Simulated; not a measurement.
# LaI2 (I4/mmm): the equilibrium volume, part 2 of 2

Aim: the volume at which the pressure of LaI2 (I4/mmm) vanishes. The cell was built by placing the elements on the sites of a structure type; the runs don't test whether it is the stable form.

DFT PBE, scalar-relativistic, plane waves, PAW. Earlier steps stand in the parts before.

## 4. Relaxing cell and atoms

Input file input.yaml:

```yaml
crystal:
  lattice:
    - [-1.9817590401, 1.9817590401, 7.6958076145]
    - [1.9817590401, -1.9817590401, 7.6958076145]
    - [1.9817590401, 1.9817590401, -7.6958076145]
  atoms:
    - { symbol: La, position: [0.0, 0.0, 0.0] }
    - { symbol: I, position: [0.3770296263, 0.3770296263, 0.0] }
    - { symbol: I, position: [0.6229703737, 0.6229703737, 0.0] }
basis:
  ecutwfc: 420
kpoints:
  mp_grid: { grid: [12, 12, 12] }
hamiltonian:
  xc: pbe
scf:
  occupations: { method: gaussian, width: 0.05 }
output:
  forces: true
  stress: true
  eigenvalues: true
  write_density: true
  write_potential: true
  elf: true
  volumetric_format: npy
relax:
  adjacent_minimum: "off"
  f_tol: 0.005
  max_steps: 80
  cell: { stress_tol: 0.05 }
```

Started as:

```console
$ dft run input.yaml --threads 8 --pin off --max-ram 14336MiB --backend cpu --events-out ev --progress --plain --runs-dir out
```

The program printed:

```text
Warning: RAYON_NUM_THREADS=8 ignored (pool sized by the plan → 8); use --threads N
basis.fft_grid_basis auto: the FFT boxes are laid along the combinations [[1, -1, 0], [0, 1, 0], [1, 0, 1]] of the cell's own vectors, 5.605, 8.190 and 3.964 Å long. The dense box has 40×60×27 points. Along the cell's own vectors, as sized, it would have 60×60×60, 3.33 times as many. Of the 16 symmetry operations that the crystal satisfies within crystal.symmetry.tolerance (time reversal apart; of a slab, those that keep its plane) the dense box along the cell's own vectors carries 16, and the one as laid loses 14 of those. basis.fft_grid_basis: typed keeps the cell's own vectors: state it where this run's energies or levels are differenced outside the engine with another run's, or held beside a run that keeps those vectors. Those combinations have planes normal to reciprocal vector 3, as the cell's own vectors have. Each planar average written beside output.write_density, output.write_potential has a row for each plane of the box: 27. The volumetric files lie along those combinations, not along the cell's own vectors: a cube or XSF file states them, and fields.json those of NumPy files.
Engine: dft, aarch64-unknown-linux-gnu
Pseudopotentials: kind: paw
Pseudopotential: La, paw, valence charge 11, recommended cutoff 420 eV (normal), La.paw
Pseudopotential: I, paw, valence charge 17, recommended cutoff 420 eV (normal), I.paw
Functional definition: PBE
  parameter kappa = 0.804
  parameter beta = 0.06672455060314922
  exchange = pbe_x(kappa = kappa, mu = beta*pi^2/3)
  correlation = pbe_c(beta = beta)
Crystal: 3 atoms, lattice volume = 120.897 Å³
Basis set: ecut = 420 eV, 2357 PW (Γ), FFT grids on a1−a2, a2, a1+a3, exchange–correlation on 80×120×54 points (8 copies of the dense FFT grid, shifted against one another)
Bands: 27, of which v1, the nominal top of the filled ones, is band 23 counted from 1 (22 counted from 0)
Symmetry: 16 space group operations
Space group: I4/mmm (ITA 139), of the structure as read, at distance tolerance 4.9e-5 Å
k-points: 163 of 1728
Non-local potential: La, projectors of the file, l = 0: 3, l = 1: 2, l = 2: 2, l = 3: 3
Non-local potential: I, projectors of the file, l = 0: 2, l = 1: 2, l = 2: 2, l = 3: 2
PAW form: soft (Blöchl's): semilocal exchange-correlation on the pseudo side does not see the compensation charge
PAW one-centre angular grid: La, 590 points (default); XC on 64 Gauss nodes
PAW one-centre angular grid: I, 590 points (default); XC on 64 Gauss nodes
Initial density: superposition of atomic densities (neutral atoms: chi_scale 0, normalization atom), corrected by the library's trained network
Initial wavefunctions: pseudopotential atomic-orbital guess
Functional: x = pbe(κ = 0.804, μ = 0.2195149727645171), c = pbe(β = 0.06672455060314922)
SCF iter   1: F=—  HF=-21280.222848 eV  |F-HF|=—  |Δ(HF+E_count)|=         —  Δρ=3.87e-3  dr2=7.98e-2  ethr=1.77e-3  ⟨swp⟩=6.8  Hψ=18498  notcnv=0
preconditioner: auto → LDOS  [metal: Δε(μ)=0.003 eV  Ē_g=7.105 eV  σ=0.050 eV  W_gap=0.03  n_scr=24 (ndim 8)  ℏωp=13.9 eV  f_vac=0.149  D(μ)=1.76/eV (n_scr^D=2)  β→1.0]
SCF iter   2: F=—  HF=-21280.212120 eV  |F-HF|=—  |Δ(HF+E_count)|=   1.07e-2  Δρ=3.19e-3  dr2=2.92e-2  ethr=1.77e-4  ⟨swp⟩=4.2  Hψ=10646  notcnv=0  defer=42
SCF iter   3: F=—  HF=-21280.208516 eV  |F-HF|=—  |Δ(HF+E_count)|=   3.60e-3  Δρ=1.31e-3  dr2=6.21e-3  ethr=6.48e-5  ⟨swp⟩=3.0  Hψ=8564  notcnv=0  defer=42
SCF iter   4: F=—  HF=-21280.207777 eV  |F-HF|=—  |Δ(HF+E_count)|=   7.39e-4  Δρ=4.35e-4  dr2=5.22e-4  ethr=1.38e-5  ⟨swp⟩=3.0  Hψ=7812  notcnv=0  defer=42
SCF iter   5: F=—  HF=-21280.207754 eV  |F-HF|=—  |Δ(HF+E_count)|=   2.26e-5  Δρ=1.20e-4  dr2=2.70e-5  ethr=1.16e-6  ⟨swp⟩=3.0  Hψ=8085  notcnv=0  defer=42
SCF iter   6: F=—  HF=-21280.207765 eV  |F-HF|=—  |Δ(HF+E_count)|=   1.08e-5  Δρ=3.31e-5  dr2=1.57e-6  ethr=6.01e-8  ⟨swp⟩=3.0  Hψ=8464  notcnv=0  defer=42
SCF iter   7: F=-21280.207767 eV  HF=-21280.207766 eV  |F-HF|=1.48e-7  |Δ(HF+E_count)|=   1.25e-6  Δρ=7.53e-6  dr2=6.04e-8  ethr=2.22e-10  ⟨swp⟩=11.4  Hψ=39536  notcnv=0
SCF 1 converged in 7 iterations: F = -21280.207767 eV  dr2 = 6.04e-8
relax step   1: F+E_penalty+E_count = -21280.20776653 eV  Δ(F+E_penalty+E_count) = +0.000e0 eV  max|allowed force component| = 2.575e-3 eV/Å  Δτ_max = 0.0000 Å  P = -0.099 GPa  Ω = 120.897 Å³  (7 SCF iters, dr2 threshold 1.00e-7 eV, accepted)
Crystal: 3 atoms, lattice volume = 120.673 Å³
Initial density: handed on by an earlier stage of this run
Initial wavefunctions: those handed on with the density
iter 1 solved again at ethr=6.70e-7 eV; its pass at ethr=3.10e-3 eV (dr2=3.01e-4 eV) is discarded
SCF iter   1: F=—  HF=-21280.208551 eV  |F-HF|=—  |Δ(HF+E_count)|=         —  Δρ=2.37e-4  dr2=3.26e-4  ethr=6.70e-7  ⟨swp⟩=3.0  Hψ=31355  notcnv=0
preconditioner: auto → LDOS  [metal: Δε(μ)=0.003 eV  Ē_g=6.929 eV  σ=0.050 eV  W_gap=0.04  n_scr=24 (ndim 8)  ℏωp=13.9 eV  f_vac=0.147  D(μ)=1.86/eV (n_scr^D=12)  β→1.0]
SCF iter   2: F=—  HF=-21280.208515 eV  |F-HF|=—  |Δ(HF+E_count)|=   3.60e-5  Δρ=1.99e-4  dr2=1.52e-4  ethr=6.70e-7  ⟨swp⟩=3.4  Hψ=8676  notcnv=0
SCF iter   3: F=—  HF=-21280.208486 eV  |F-HF|=—  |Δ(HF+E_count)|=   2.98e-5  Δρ=6.30e-5  dr2=1.13e-5  ethr=3.39e-7  ⟨swp⟩=3.0  Hψ=8791  notcnv=0
SCF iter   4: F=—  HF=-21280.208478 eV  |F-HF|=—  |Δ(HF+E_count)|=   7.47e-6  Δρ=1.81e-5  dr2=7.16e-7  ethr=2.52e-8  ⟨swp⟩=2.0  Hψ=7416  notcnv=0
SCF iter   5: F=-21280.208478 eV  HF=-21280.208478 eV  |F-HF|=5.26e-9  |Δ(HF+E_count)|=   1.62e-8  Δρ=6.54e-6  dr2=5.97e-8  ethr=2.48e-10  ⟨swp⟩=12.1  Hψ=35219  notcnv=0
SCF 2 converged in 5 iterations: F = -21280.208478 eV  dr2 = 5.97e-8
relax step   2: F+E_penalty+E_count = -21280.20847807 eV  Δ(F+E_penalty+E_count) = -7.115e-4 eV  max|allowed force component| = 7.771e-3 eV/Å  Δτ_max = 0.0011 Å  P = +0.014 GPa  Ω = 120.673 Å³  energy of the carried Pulay correction = +1.580e-5 eV  (5 SCF iters, dr2 threshold 1.12e-7 eV, accepted)
Crystal: 3 atoms, lattice volume = 121.072 Å³
Basis set: ecut = 420 eV, 2365 PW (Γ), FFT grids on a1−a2, a2, a1+a3, exchange–correlation on 80×120×54 points (8 copies of the dense FFT grid, shifted against one another)
iter 1 solved again at ethr=2.65e-6 eV; its pass at ethr=3.10e-3 eV (dr2=1.19e-3 eV) is discarded
SCF iter   1: F=—  HF=-21280.209068 eV  |F-HF|=—  |Δ(HF+E_count)|=         —  Δρ=5.60e-4  dr2=1.28e-3  ethr=2.65e-6  ⟨swp⟩=2.7  Hψ=30029  notcnv=0
preconditioner: auto → LDOS  [metal: Δε(μ)=0.003 eV  Ē_g=6.957 eV  σ=0.050 eV  W_gap=0.04  n_scr=24 (ndim 8)  ℏωp=13.9 eV  f_vac=0.152  D(μ)=1.84/eV (n_scr^D=12)  β→1.0]
SCF iter   2: F=—  HF=-21280.209172 eV  |F-HF|=—  |Δ(HF+E_count)|=   1.04e-4  Δρ=7.32e-4  dr2=1.61e-3  ethr=2.65e-6  ⟨swp⟩=3.0  Hψ=8608  notcnv=0
SCF iter   3: F=—  HF=-21280.208784 eV  |F-HF|=—  |Δ(HF+E_count)|=   3.88e-4  Δρ=1.50e-4  dr2=4.84e-5  ethr=2.65e-6  ⟨swp⟩=2.0  Hψ=7382  notcnv=0
SCF iter   4: F=—  HF=-21280.208770 eV  |F-HF|=—  |Δ(HF+E_count)|=   1.40e-5  Δρ=1.95e-5  dr2=4.36e-7  ethr=1.07e-7  ⟨swp⟩=3.0  Hψ=10363  notcnv=0
SCF iter   5: F=—  HF=-21280.208769 eV  |F-HF|=—  |Δ(HF+E_count)|=   6.98e-7  Δρ=5.73e-6  dr2=8.11e-8  ethr=9.70e-10  ⟨swp⟩=2.0  Hψ=5820  notcnv=0
SCF iter   6: F=-21280.208769 eV  HF=-21280.208769 eV  |F-HF|=1.46e-9  |Δ(HF+E_count)|=   6.13e-9  Δρ=2.80e-6  dr2=1.05e-8  ethr=2.44e-11  ⟨swp⟩=8.0  Hψ=34869  notcnv=0
SCF 3 converged in 6 iterations: F = -21280.208769 eV  dr2 = 1.05e-8
relax step   3: F+E_penalty+E_count = -21280.20876945 eV  Δ(F+E_penalty+E_count) = -2.914e-4 eV  max|allowed force component| = 3.991e-3 eV/Å  Δτ_max = 0.0102 Å  P = +0.079 GPa  Ω = 121.072 Å³  energy of the carried Pulay correction = -1.348e-5 eV  (6 SCF iters, dr2 threshold 1.10e-8 eV, accepted)
Crystal: 3 atoms, lattice volume = 122.478 Å³
Basis set: ecut = 420 eV, 2415 PW (Γ), FFT grids on a1−a2, a2, a1+a3, exchange–correlation on 80×120×54 points (8 copies of the dense FFT grid, shifted against one another)
iter 1 solved again at ethr=2.45e-5 eV; its pass at ethr=3.10e-3 eV (dr2=1.10e-2 eV) is discarded
SCF iter   1: F=—  HF=-21280.211756 eV  |F-HF|=—  |Δ(HF+E_count)|=         —  Δρ=1.43e-3  dr2=1.15e-2  ethr=2.45e-5  ⟨swp⟩=2.0  Hψ=32299  notcnv=0
preconditioner: auto → LDOS  [metal: Δε(μ)=0.006 eV  Ē_g=6.991 eV  σ=0.050 eV  W_gap=0.07  n_scr=24 (ndim 8)  ℏωp=13.8 eV  f_vac=0.163  D(μ)=1.82/eV (n_scr^D=4)  β→1.0]
SCF iter   2: F=—  HF=-21280.212215 eV  |F-HF|=—  |Δ(HF+E_count)|=   4.58e-4  Δρ=1.98e-3  dr2=1.27e-2  ethr=2.45e-5  ⟨swp⟩=2.8  Hψ=9036  notcnv=0
SCF iter   3: F=—  HF=-21280.209271 eV  |F-HF|=—  |Δ(HF+E_count)|=   2.94e-3  Δρ=4.17e-4  dr2=3.90e-4  ethr=2.45e-5  ⟨swp⟩=3.0  Hψ=8301  notcnv=0
SCF iter   4: F=—  HF=-21280.209215 eV  |F-HF|=—  |Δ(HF+E_count)|=   5.51e-5  Δρ=7.00e-5  dr2=6.02e-6  ethr=8.66e-7  ⟨swp⟩=3.0  Hψ=9180  notcnv=0
SCF iter   5: F=—  HF=-21280.209210 eV  |F-HF|=—  |Δ(HF+E_count)|=   5.78e-6  Δρ=2.24e-5  dr2=1.11e-6  ethr=1.34e-8  ⟨swp⟩=2.0  Hψ=5832  notcnv=0
SCF iter   6: F=—  HF=-21280.209210 eV  |F-HF|=—  |Δ(HF+E_count)|=   3.93e-8  Δρ=9.06e-6  dr2=1.09e-7  ethr=2.47e-9  ⟨swp⟩=3.0  Hψ=9469  notcnv=0
SCF iter   7: F=-21280.209210 eV  HF=-21280.209210 eV  |F-HF|=4.77e-10  |Δ(HF+E_count)|=   3.91e-8  Δρ=1.91e-6  dr2=6.70e-9  ethr=6.16e-11  ⟨swp⟩=11.9  Hψ=34192  notcnv=0
SCF 4 converged in 7 iterations: F = -21280.209210 eV  dr2 = 6.70e-9
relax step   4: F+E_penalty+E_count = -21280.20920967 eV  Δ(F+E_penalty+E_count) = -4.402e-4 eV  max|allowed force component| = 5.577e-3 eV/Å  Δτ_max = 0.0226 Å  P = +0.093 GPa  Ω = 122.478 Å³  energy of the carried Pulay correction = -1.154e-4 eV  (7 SCF iters, dr2 threshold 2.77e-8 eV, accepted)
Crystal: 3 atoms, lattice volume = 123.920 Å³
iter 1 solved again at ethr=2.40e-5 eV; its pass at ethr=3.10e-3 eV (dr2=1.08e-2 eV) is discarded
SCF iter   1: F=—  HF=-21280.211876 eV  |F-HF|=—  |Δ(HF+E_count)|=         —  Δρ=1.33e-3  dr2=1.13e-2  ethr=2.40e-5  ⟨swp⟩=1.8  Hψ=29190  notcnv=0
preconditioner: auto → LDOS  [metal: Δε(μ)=0.009 eV  Ē_g=6.987 eV  σ=0.050 eV  W_gap=0.10  n_scr=24 (ndim 8)  ℏωp=13.8 eV  f_vac=0.172  D(μ)=1.82/eV (n_scr^D=4)  β→1.0]
SCF iter   2: F=—  HF=-21280.212181 eV  |F-HF|=—  |Δ(HF+E_count)|=   3.05e-4  Δρ=1.88e-3  dr2=1.19e-2  ethr=2.40e-5  ⟨swp⟩=2.8  Hψ=9044  notcnv=0
SCF iter   3: F=—  HF=-21280.209451 eV  |F-HF|=—  |Δ(HF+E_count)|=   2.73e-3  Δρ=4.01e-4  dr2=3.73e-4  ethr=2.40e-5  ⟨swp⟩=3.0  Hψ=8273  notcnv=0
SCF iter   4: F=—  HF=-21280.209399 eV  |F-HF|=—  |Δ(HF+E_count)|=   5.25e-5  Δρ=7.24e-5  dr2=6.33e-6  ethr=8.30e-7  ⟨swp⟩=3.0  Hψ=9145  notcnv=0
SCF iter   5: F=—  HF=-21280.209393 eV  |F-HF|=—  |Δ(HF+E_count)|=   5.27e-6  Δρ=2.27e-5  dr2=1.14e-6  ethr=1.41e-8  ⟨swp⟩=2.1  Hψ=6173  notcnv=0
SCF iter   6: F=—  HF=-21280.209393 eV  |F-HF|=—  |Δ(HF+E_count)|=   5.59e-8  Δρ=9.02e-6  dr2=1.11e-7  ethr=2.53e-9  ⟨swp⟩=3.1  Hψ=9577  notcnv=0
SCF iter   7: F=-21280.209393 eV  HF=-21280.209393 eV  |F-HF|=1.39e-9  |Δ(HF+E_count)|=   4.04e-8  Δρ=1.92e-6  dr2=6.33e-9  ethr=6.07e-11  ⟨swp⟩=12.0  Hψ=34911  notcnv=0
SCF 5 converged in 7 iterations: F = -21280.209393 eV  dr2 = 6.33e-9
relax step   5: F+E_penalty+E_count = -21280.20939339 eV  Δ(F+E_penalty+E_count) = -1.837e-4 eV  max|allowed force component| = 4.770e-3 eV/Å  Δτ_max = 0.0196 Å  P = +0.048 GPa  Ω = 123.920 Å³  energy of the carried Pulay correction = -2.184e-4 eV  (7 SCF iters, dr2 threshold 2.73e-8 eV, accepted)
Crystal: 3 atoms, lattice volume = 124.663 Å³
Basis set: ecut = 420 eV, 2447 PW (Γ), FFT grids on a1−a2, a2, a1+a3, exchange–correlation on 80×120×54 points (8 copies of the dense FFT grid, shifted against one another)
iter 1 solved again at ethr=5.59e-6 eV; its pass at ethr=3.10e-3 eV (dr2=2.51e-3 eV) is discarded
SCF iter   1: F=—  HF=-21280.209998 eV  |F-HF|=—  |Δ(HF+E_count)|=         —  Δρ=6.36e-4  dr2=2.77e-3  ethr=5.59e-6  ⟨swp⟩=2.0  Hψ=28939  notcnv=0
preconditioner: auto → LDOS  [metal: Δε(μ)=0.008 eV  Ē_g=6.958 eV  σ=0.050 eV  W_gap=0.09  n_scr=24 (ndim 8)  ℏωp=13.7 eV  f_vac=0.175  D(μ)=1.83/eV (n_scr^D=4)  β→1.0]
SCF iter   2: F=—  HF=-21280.210059 eV  |F-HF|=—  |Δ(HF+E_count)|=   6.06e-5  Δρ=9.07e-4  dr2=2.84e-3  ethr=5.59e-6  ⟨swp⟩=2.6  Hψ=8369  notcnv=0
SCF iter   3: F=—  HF=-21280.209413 eV  |F-HF|=—  |Δ(HF+E_count)|=   6.45e-4  Δρ=1.95e-4  dr2=8.99e-5  ethr=5.59e-6  ⟨swp⟩=3.0  Hψ=8386  notcnv=0
SCF iter   4: F=—  HF=-21280.209393 eV  |F-HF|=—  |Δ(HF+E_count)|=   1.98e-5  Δρ=3.72e-5  dr2=1.67e-6  ethr=2.00e-7  ⟨swp⟩=3.0  Hψ=9010  notcnv=0
SCF iter   5: F=—  HF=-21280.209395 eV  |F-HF|=—  |Δ(HF+E_count)|=   1.06e-6  Δρ=8.59e-6  dr2=1.40e-7  ethr=3.70e-9  ⟨swp⟩=2.1  Hψ=5952  notcnv=0
SCF iter   6: F=—  HF=-21280.209395 eV  |F-HF|=—  |Δ(HF+E_count)|=   5.06e-8  Δρ=4.11e-6  dr2=2.59e-8  ethr=3.11e-10  ⟨swp⟩=2.9  Hψ=9174  notcnv=0
SCF iter   7: F=-21280.209395 eV  HF=-21280.209395 eV  |F-HF|=5.13e-10  |Δ(HF+E_count)|=   1.11e-9  Δρ=9.92e-7  dr2=1.80e-9  ethr=1.55e-11  ⟨swp⟩=10.4  Hψ=32725  notcnv=0
SCF 6 converged in 7 iterations: F = -21280.209395 eV  dr2 = 1.80e-9
relax step   6: F+E_penalty+E_count = -21280.20939460 eV  Δ(F+E_penalty+E_count) = -1.203e-6 eV  max|allowed force component| = 2.257e-4 eV/Å  Δτ_max = 0.0088 Å  P = +0.006 GPa  Ω = 124.663 Å³  energy of the carried Pulay correction = -2.710e-4 eV  (7 SCF iters, dr2 threshold 6.98e-9 eV, accepted)
Initial wavefunctions: pseudopotential atomic-orbital guess (no wavefunctions were taken with the density)
iter 1 solved again at ethr=9.35e-8 eV; its pass at ethr=3.10e-3 eV (dr2=4.21e-5 eV) is discarded
SCF iter   1: F=—  HF=-21280.196603 eV  |F-HF|=—  |Δ(HF+E_count)|=         —  Δρ=5.89e-4  dr2=1.04e-5  ethr=9.35e-8  ⟨swp⟩=4.3  Hψ=33476  notcnv=0
preconditioner: auto → LDOS  [metal: Δε(μ)=0.008 eV  Ē_g=6.932 eV  σ=0.050 eV  W_gap=0.09  n_scr=24 (ndim 8)  ℏωp=13.7 eV  f_vac=0.174  D(μ)=1.84/eV (n_scr^D=4)  β→1.0]
SCF iter   2: F=—  HF=-21280.209632 eV  |F-HF|=—  |Δ(HF+E_count)|=   1.30e-2  Δρ=2.40e-5  dr2=1.10e-6  ethr=2.32e-8  ⟨swp⟩=3.0  Hψ=6954  notcnv=0
SCF iter   3: F=—  HF=-21280.209634 eV  |F-HF|=—  |Δ(HF+E_count)|=   1.64e-6  Δρ=1.07e-5  dr2=2.53e-7  ethr=2.44e-9  ⟨swp⟩=3.0  Hψ=8893  notcnv=0
SCF iter   4: F=—  HF=-21280.209635 eV  |F-HF|=—  |Δ(HF+E_count)|=   8.18e-7  Δρ=8.77e-6  dr2=2.00e-7  ethr=5.62e-10  ⟨swp⟩=2.0  Hψ=8101  notcnv=0
SCF iter   5: F=—  HF=-21280.209635 eV  |F-HF|=—  |Δ(HF+E_count)|=   1.84e-8  Δρ=5.32e-7  dr2=3.83e-10  ethr=4.44e-10  ⟨swp⟩=2.0  Hψ=7402  notcnv=0
SCF iter   6: F=—  HF=-21280.209635 eV  |F-HF|=—  |Δ(HF+E_count)|=   1.50e-9  Δρ=2.03e-7  dr2=8.23e-11  ethr=1.00e-12  ⟨swp⟩=8.8  Hψ=26930  notcnv=0
SCF iter   7: F=-21280.209635 eV  HF=-21280.209635 eV  |F-HF|=3.64e-12  |Δ(HF+E_count)|=  1.13e-10  Δρ=7.98e-8  dr2=1.43e-11  ethr=1.00e-12  ⟨swp⟩=6.8  Hψ=21164  notcnv=0
SCF 7 converged in 7 iterations: F = -21280.209635 eV  dr2 = 1.43e-11
relax step   7: F+E_penalty+E_count = -21280.20963484 eV  Δ(F+E_penalty+E_count) = -2.402e-4 eV  max|allowed force component| = 2.199e-4 eV/Å  Δτ_max = 0.0000 Å  P = +0.005 GPa  Ω = 124.663 Å³  stress off target by 6.59e-3 GPa  SCF on the basis re-selected at this cell (its energy is not comparable with the rows above)  (7 SCF iters)
basis re-selected at this cell: Δ(F+E_penalty+E_count) = -2.402e-4 eV, ΔP = -0.001 GPa vs the last step (what re-selecting the basis moved, of the pressure what is left beyond the Pulay correction that the steps carried, after the strain that the cell walked since its last selection, with what the two solves' SCF thresholds leave and, on support functions, any second-order correction that the steps lacked; it is no measure of the basis error at this ecutwfc). This SCF's stress stands 6.59e-3 GPa from its target on what of the cell is left free (relax.cell.stress_tol is 5.00e-2 GPa) and its largest allowed force component is 2.20e-4 eV/Å (relax.f_tol is 5.00e-3 eV/Å): within both
SCF converged after 7 iterations
Free energy (F): -21280.209635 eV
Harris-Foulkes:  -21280.209635 eV  (|F-HF|=3.64e-12)
Internal energy: -21280.207329 eV  (E = F + TS)
E sigma→0 (E₀):  -21280.208482 eV
Entropy (-TS):   -0.002306 eV (-0.769 meV/atom)
Fermi energy:    8.227016 eV
--- Per-component energies (eV) ---
  E_band       = -830.710052
  E_kinetic    = 569.824437
  E_local      = -4952.453503  (includes V_loc(G=0)·N_el)
  E_nonlocal   = -85.504732
  E_hartree    = 2470.218982
  E_xc         = -395.591124
  E_vxc        = -404.997395  (∫ρ·V_xc dr)
  E_paw        = -15049.760508  (= ΣΔE_a)
  E_vpaw       = -898.016995  (= ΣTr[D̂ρ^β])
  E_aug_tail   = -0.000029  (compensation charges beyond the density's cutoff)
  E_ewald      = -3836.940852
  E_smearing   = -0.002306  (= −TS)
  E_closure    = 0.000000  (closes the sum)
  Σ components = -21280.209635   (vs F -21280.209635, Δ=0.00e0)
--- Forces (eV/Å), atoms counted from 1 ---
  atom   1  La     0.00000000     0.00000000    -0.00000000
  atom   2  I      0.00000000     0.00000000    -0.00021991
  atom   3  I      0.00000000    -0.00000000     0.00021991
  max |Σ_I F_I| component: 1.08e-19 eV/Å
--- Stress (GPa, compression-positive) ---
        0.006593      -0.000000       0.000000
       -0.000000       0.006593       0.000000
        0.000000       0.000000       0.001418
  P = ⅓ Tr σ = 0.0049 GPa (0.049 kbar)
--- Band table (eV; the first three rows and the last of 163) ---
  k-point 0: bands = ["-37.9987", "-37.9986", "-37.9956", "-37.9956", "-37.9858", "-37.9858", "-37.9854", "-37.9854", "-37.9827", "-37.9810", "-25.5121", "-9.5187", "-8.9476", "-8.9476", "-6.1227", "-5.4795", "2.6793", "5.0398", "5.0398", "5.2209", "5.3847", "5.3847", "6.9764", "8.8555", "8.9032", "9.1292", "9.1292"]
  k-point 1: bands = ["-37.9987", "-37.9987", "-37.9954", "-37.9954", "-37.9858", "-37.9858", "-37.9854", "-37.9854", "-37.9826", "-37.9810", "-25.5070", "-9.4933", "-9.0128", "-8.9784", "-6.0245", "-5.4855", "2.8042", "4.8215", "4.9541", "4.9820", "5.1325", "5.2721", "7.3331", "8.9094", "8.9392", "9.1111", "9.1313"]
  k-point 2: bands = ["-37.9989", "-37.9988", "-37.9949", "-37.9949", "-37.9859", "-37.9859", "-37.9855", "-37.9855", "-37.9824", "-37.9808", "-25.4933", "-9.4276", "-9.1553", "-9.0615", "-5.8040", "-5.4866", "3.1154", "4.2294", "4.3178", "4.6837", "4.8352", "5.1921", "8.0441", "8.8400", "9.0898", "9.0908", "9.1448"]
  k-point 162: bands = ["-37.9987", "-37.9986", "-37.9956", "-37.9956", "-37.9858", "-37.9858", "-37.9854", "-37.9854", "-37.9827", "-37.9811", "-25.5121", "-9.5201", "-8.9476", "-8.9476", "-6.0802", "-5.5305", "3.0286", "4.5419", "5.0889", "5.0889", "5.3295", "5.3295", "6.9734", "8.8591", "8.9048", "9.1275", "9.1275"]
--- Relaxed structure (6 steps of the walk, 6 accepted, 1 SCFs on fresh bases) ---
  F+E_penalty+E_count = -21280.20963484 eV   max|allowed force component| = 2.199e-4 eV/Å   (the final SCF, on the basis selected at the relaxed cell)
  cell:  # Å, volume = 124.6632 Å³
    - [-1.9756981783904644, 1.9756981783904644, 7.984303652668539]
    - [1.9756981783904644, -1.9756981783904644, 7.984303652668539]
    - [1.9756981783904644, 1.9756981783904644, -7.984303652668539]
  atoms:
    - { symbol: La, position: [-3.7568581988032474e-20, -3.7568581988032474e-20, -2.024642738909508e-36] }
    - { symbol: I, position: [0.38107928227031146, 0.38107928227031146, -6.201524835258963e-36] }
    - { symbol: I, position: [0.6189207177296884, 0.6189207177296884, -8.960571801926138e-36] }
```

Run time: 50 s. Hardware: 8 threads of Arm Neoverse V1, shared host; peak memory 0.86 GiB.

Relaxation path:

```
step  energy from step 1 (meV/atom)  largest force component (eV/Å)  pressure (GPa)  volume (Å³/atom)
   1                            0.0                           0.003           -0.10            40.299
   2                           -0.2                           0.008            0.01            40.224
   3                           -0.3                           0.004            0.08            40.357
   4                           -0.5                           0.006            0.09            40.826
   5                           -0.5                           0.005            0.05            41.307
   6                           -0.5                           0.000            0.01            41.554
   7                           -0.6                           0.000            0.00            41.554
```

Step 1 is the start. Step 7 repeats the geometry before it on a plane-wave basis chosen anew for the final cell, which shifts the energy by -0.1 meV/atom.

This gives: volume 41.554 Å³/atom, pressure 0.00 GPa, no gap.

## 5. The way to zero pressure

```
step  level      mesh  relaxed  volume (Å³/atom)  pressure (GPa)
   2    PBE     6×6×6  nothing            36.173           -2.46
   3    PBE     6×6×6      all            40.299            0.00
   4    PBE  12×12×12      all            41.554            0.00
```

The cell before and after:

| cell as typed | before | after | change |
| --- | --- | --- | --- |
| a (Å) | 6.303 | 8.459 | +34.2 % |
| b (Å) | 6.303 | 8.459 | +34.2 % |
| c (Å) | 6.303 | 8.459 | +34.2 % |
| α (°) | 138.56 | 152.99 | +14.42° |
| β (°) | 138.56 | 152.99 | +14.42° |
| γ (°) | 60.04 | 38.57 | -21.47° |
| volume (Å³/atom) | 36.173 | 41.554 | +14.9 % |
| shortest distance (Å) | 3.595 | 3.378 | -6.0 % |
| space group | I4/mmm | I4/mmm | same |

## 6. Results

What follows sums up all 2 parts. Changes of volume or cell count from the first structure of part 1.

```
         quantity                                                                       value
           volume                                                              41.554 Å³/atom
         pressure                                                                    0.00 GPa
conventional cell  a = 3.951 Å, b = 3.951 Å, c = 15.969 Å, α = 90.00°, β = 90.00°, γ = 90.00°
  gap on the mesh                                                                none (metal)
```

What this shows: Over the 3 runs shown the cell moved from 36.17 to 41.55 Å³/atom, a change of +14.9 %, where the pressure is zero within 0.01 GPa. Spin polarisation wasn't allowed in this run. No dispersion term is included, so distances between weakly bound layers or units are the least certain numbers.
